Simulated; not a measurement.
Theory: DFT PBE, scalar-relativistic, plane waves, PAW. All cells share a 420 eV cutoff and Γ-centred k meshes spaced at most about 0.3 Å⁻¹ (about 0.25 or finer for metals, 2π included). No spin polarisation.

Temperature and zero-point effects are left out.

Compare these two cells of Y2F, each relaxed at this level.

1.

```yaml
crystal:
  lattice:
    - [5.67278, 0.00000, 0.00000]
    - [0.00000, 7.49464, 0.00000]
    - [0.00000, 0.00000, 6.34205]
  atoms:
    - { symbol: Y, position: [0.25439, 0.37101, 0.57422] }
    - { symbol: Y, position: [0.74561, 0.37101, 0.92578] }
    - { symbol: Y, position: [0.74561, 0.62899, 0.42578] }
    - { symbol: Y, position: [0.25439, 0.62899, 0.07422] }
    - { symbol: Y, position: [0.75439, 0.12899, 0.42578] }
    - { symbol: Y, position: [0.24561, 0.12899, 0.07422] }
    - { symbol: Y, position: [0.75439, 0.87101, 0.92578] }
    - { symbol: Y, position: [0.24561, 0.87101, 0.57422] }
    - { symbol: F, position: [0.00000, 0.36364, 0.25000] }
    - { symbol: F, position: [0.00000, 0.63636, 0.75000] }
    - { symbol: F, position: [0.50000, 0.13636, 0.75000] }
    - { symbol: F, position: [0.50000, 0.86364, 0.25000] }
```

2.

```yaml
crystal:
  lattice:
    - [3.70282, 0.00000, 0.00000]
    - [-1.85141, 3.20674, 0.00000]
    - [0.00000, 0.00000, 12.20077]
  atoms:
    - { symbol: Y, position: [0.33333, 0.66667, 0.15040] }
    - { symbol: Y, position: [0.66667, 0.33333, 0.84960] }
    - { symbol: Y, position: [0.66667, 0.33333, 0.38661] }
    - { symbol: Y, position: [0.33333, 0.66667, 0.61339] }
    - { symbol: F, position: [0.66667, 0.33333, 0.05764] }
    - { symbol: F, position: [0.33333, 0.66667, 0.94236] }
```

Task: Which form is favoured at zero pressure, and by what margin per atom?

Result: Cell 2 is lower, by 77 meV/atom. Cell 1 has space group Pbcn (No. 60), 22.5 Å³/atom and no gap on its mesh; cell 2 has space group P-3m1 (No. 164), 24.1 Å³/atom and no gap. Counting F atoms around Y (those within 1.25 times the shortest such distance or 1.15 times the sum of covalent radii, 1.27 where that leaves under three; the shortest distance is added where it exceeds 1.18 times the sum of covalent radii; a slash parts the counts of unlike sites), cell 1 has Y 3 and cell 2 has Y 1 from 4.0 Å/4. The lower one is the more open, so pressure narrows the difference. Both come from invented guesses. The lowest form computed isn't among them: it has the cuprite type, space group Pn-3m (No. 224), 24.9 Å³/atom and lies 60 meV/atom below the best shown.

Cells relaxed within their symmetry can be saddle points. Some candidate types were left out of the draw beforehand, so a known form may be missing.
